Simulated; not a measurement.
Computed with DFT PBE, scalar-relativistic, plane waves, PAW. Settings: cutoff 420 eV, Γ-centred meshes spaced at most about 0.3 Å⁻¹, and about 0.25 Å⁻¹ or finer for metals (2π included), Gaussian smearing. No spin polarisation in the final relaxations.

These are static total energies at zero pressure. All come from trial cells, and lower structures may exist.

Task: Order these relaxed structures of AlB2N3 by energy, lowest first, with the energy over the lowest of them.
1.

```
CELL_PARAMETERS angstrom
4.75516 0.00000 0.00000
-2.37758 4.11809 0.00000
0.00000 0.00000 7.01193
ATOMIC_POSITIONS crystal
Al 0.33333 0.66667 0.00000
Al 0.66667 0.33333 0.00000
B 0.00000 0.00000 0.00000
B 0.66823 0.66823 0.50000
B 0.33177 0.00000 0.50000
B 0.00000 0.33177 0.50000
N 0.33333 0.66667 0.50000
N 0.00000 0.00000 0.50000
N 0.66667 0.33333 0.50000
N 0.70820 0.70820 0.00000
N 0.29180 0.00000 0.00000
N 0.00000 0.29180 0.00000
```

2.

```
CELL_PARAMETERS angstrom
4.07521 -2.35278 0.00000
4.07521 2.35278 0.00000
0.00000 0.00000 6.76736
ATOMIC_POSITIONS crystal
Al 0.81563 0.18437 0.75000
Al 0.18437 0.81563 0.25000
B 0.15032 0.51444 0.75000
B 0.48556 0.84968 0.75000
B 0.51444 0.15032 0.25000
B 0.84968 0.48556 0.25000
N 0.18261 0.43529 0.25000
N 0.80124 0.19876 0.25000
N 0.56471 0.81739 0.25000
N 0.43529 0.18261 0.75000
N 0.19876 0.80124 0.75000
N 0.81739 0.56471 0.75000
```

3.

```
CELL_PARAMETERS angstrom
2.71219 0.00000 0.00000
-1.35610 2.34883 0.00000
0.00000 0.00000 26.94441
ATOMIC_POSITIONS crystal
Al 0.66667 0.33333 0.83891
Al 0.66667 0.33333 0.16109
B 0.66667 0.33333 0.50000
B 0.33333 0.66667 0.66619
B 0.33333 0.66667 0.00000
B 0.33333 0.66667 0.33381
N 0.00000 0.00000 0.81923
N 0.00000 0.00000 0.18077
N 0.00000 0.00000 0.50000
N 0.00000 0.00000 0.66611
N 0.00000 0.00000 0.00000
N 0.00000 0.00000 0.33389
```

4.

```
CELL_PARAMETERS angstrom
4.66570 0.00000 0.00000
-2.31598 4.05072 0.00000
-0.07701 -0.44239 7.02254
ATOMIC_POSITIONS crystal
Al 0.81042 0.81598 0.14141
Al 0.18958 0.18402 0.85859
B 0.50257 0.17056 0.20777
B 0.16238 0.51077 0.20777
B 0.83762 0.48923 0.79223
B 0.49743 0.82944 0.79223
N 0.54971 0.16074 0.78075
N 0.78718 0.78102 0.84566
N 0.16936 0.54098 0.78033
N 0.83064 0.45902 0.21967
N 0.21282 0.21898 0.15434
N 0.45029 0.83926 0.21925
```

Result: 4 (0 meV/atom), 2 (50 meV/atom), 1 (316 meV/atom), 3 (580 meV/atom). Forms: 4 P-1; 2 Cmcm; 1 P-62m; 3 P-6m2. Counting B or N atoms around Al (for each partner element, those within 1.25 times its shortest distance or 1.15 times the sum of covalent radii, where it is the nearest in units of that sum or under 1.3): cell 4 has Al 4; cell 2 has Al 3; cell 1 has Al 3; cell 3 has Al 3.

Weakly bound directions are ill-defined at this level, which has no dispersion term (P-1, Cmcm, P-62m, P-6m2), and this can change margins and order among such cells. Cells relaxed within their symmetry can be saddle points. The P-1 cell of AlB2N3 came from shaking the Cmcm one. Some structure types and database cells were kept out of the candidates from the start, so a known form may be missing.

Timing: 4 of the runs behind this (PBE cell relaxation; inputs of 12 atoms) took 26 s to 4.9 min of wall time each, on one thread of Arm Neoverse V1. Launch command: `dft run input.yaml --threads 1 --pin off --max-ram 2560MiB --backend cpu --events-out ev --progress --plain --runs-dir out`. The hosts were shared, so the times are rough. The program was a development build.
